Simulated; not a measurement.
Relaxed sheet of Zr2CF2 (a trial structure of the M2XT2 hcp type), cell area A = 8.911 Å²:

```
CELL_PARAMETERS angstrom
3.20771 0.00000 0.00000
-1.60386 2.77796 0.00000
0.00000 0.00000 34.00000
ATOMIC_POSITIONS crystal
Zr 0.33333 0.66667 0.53816
Zr 0.66667 0.33333 0.46184
C 0.00000 0.00000 0.50000
F 0.00000 0.00000 0.57932
F 0.00000 0.00000 0.42068
```

Method: DFT PBE+D3(BJ), scalar-relativistic, plane waves, PAW. Cutoff 420 eV; k points 12×12×1 on the computed 5-atom cell (Γ-centred); Gaussian smearing, width 0.10 eV; no spin polarisation. The sheet is isolated along c (Coulomb cut-off).

Under biaxial strain, atoms relaxed, stress positive in compression; ΔE is the free energy at this smearing, of which the stress is the derivative:

```csv
strain (%),σxx (N/m),σyy (N/m),ΔE (meV/cell),thickness (Å)
-2,5.467,5.467,57.24,5.463
+2,-5.055,-5.055,57.80,5.340
```

(1) Which in-plane elastic constants follow from the stresses?

(2) Do the energies agree?

(3) The unstrained thickness between the outer atoms is 5.393 Å. How does it respond?

Results:

(1) With εxx = εyy = ε the tension along x is (C11 + C12)ε. The central difference gives C11 + C12 = (5.467 − (-5.055))/0.04 = 263.0 N/m and C22 + C12 = 263.0 N/m. The layer modulus for a change of area, (C11 + C22 + 2C12)/4, is 131.5 N/m.

(2) The second difference [ΔE(−ε) + ΔE(+ε)]/(A·ε²) = (57.24 + 57.80) meV/(8.911 Å² × 0.0004) × 16.02 N/m per eV/Å² = 517.0 N/m should equal C11 + C22 + 2C12 = 526.1 N/m; they differ by 1.7 %, so the two routes agree. The stress in compression and in tension differ in size because of the third-order constants.

(3) d ln t/dε = (5.340 − 5.463)/(5.393 × 0.04) = -0.57: the sheet thins as it is stretched, as its bonds turn towards the plane.

Wall times with 5 atoms in the input, where recorded: PBE+D3(BJ) cell relaxation, 55 s; PBE+D3(BJ) relaxation (5 runs), 59 to 66 s each. They ran on one thread (processor not recorded). This isn't a like-for-like benchmark. The program was a development build.
